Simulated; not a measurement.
Here is a calculation.

input.yaml

```yaml
crystal:
  lattice:
    - [-0.01439, 2.878, 2.878]
    - [2.878, -0.01439, 2.878]
    - [2.86361, 2.86361, 0.0]
  atoms:
    - { symbol: "Y", position: [0.5, 0.5, 0.5] }
    - { symbol: Cu, position: [0.0, 0.0, 0.0] }
hamiltonian:
  xc: pbe
  pseudopotentials: { kind: paw }
kpoints:
  mp_grid: { grid: [8, 8, 8] }
scf:
  occupations: { method: fermi_dirac, width: 0.05 }
output:
  forces: true
  stress: true
  eigenvalues: true
```

Potentials or basis: built-in PAW.

Command:

```sh
$ dft run input.yaml --threads 2 --pin off --max-ram 5632MiB --backend cpu --events-out ev --progress --plain --runs-dir out
```

**Question.** Estimate the pressure.

**Answer.** 0.0 GPa.

**Question.** Predict the band gap on the k mesh.

**Answer.** None (metal or under the smearing width).

Stress tensor (GPa, compression positive):
```
0.01 0.05 0.00
0.05 0.01 0.00
0.00 0.00 0.01
```

Run time: the PBE single point behind this (2 atoms in its input) took 2.2 s of wall time on 2 threads of Arm Neoverse V1, with a peak memory of 0.38 GiB. The host was shared with other jobs. The program was a development build.
